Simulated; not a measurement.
Two states of KNiO2

```
CELL_PARAMETERS angstrom
3.92049 -0.01693 0.02736
-0.01693 3.83395 0.02643
0.05677 0.05484 7.66010
ATOMIC_POSITIONS crystal
O 0.73618 0.25486 0.00161
O 0.24914 0.72153 0.99265
K 0.21684 0.26249 0.65117
K 0.74804 0.74524 0.34316
Ni 0.24535 0.22676 0.07374
Ni 0.77776 0.78170 0.92756
O 0.22459 0.24945 0.33182
O 0.75203 0.74035 0.69330
```

Method: PBE, with U_eff = 4.55 eV on Ni d (all-electron-ortho-atomic projectors); PAW, plane waves to 420 eV, 5×5×3 (shifted by 0.5, 0.5, 0 steps) mesh, fermi-dirac occupations (width 0.012 eV), atoms fixed.

State A: Ni5 up, Ni6 down, O7 up, O8 down (collinear spin). State B: Ni5 up, Ni6 up, O7 up, O8 up (collinear spin).

Compare the two self-consistent states.

State A is lower by 1.1 meV an atom at zero smearing. So small a gap isn't resolved on this mesh where a state is a metal.

```csv
state,free energy (meV/atom),largest moment in a small sphere (μB),net moment (μB/cell),gap on mesh (eV),pressure (GPa),largest force (eV/Å)
A,0.0,1.53,0.28,metal,2.9,1.69
B,1.0,1.57,5.03,metal,3.0,1.78
```

Origin: a cell with some sites substituted, so it need not be a known compound. Caveats: another magnetic order, which this cell may not hold, can open a gap; the k mesh is coarse if the cell is a metal; atoms or cell far from equilibrium.

Run times: of two timed runs behind this (inputs of 8 atoms), the shorter needed 2.7 min of wall time and the longer 2.8 min, on one thread (processor not recorded). The program was a development build.
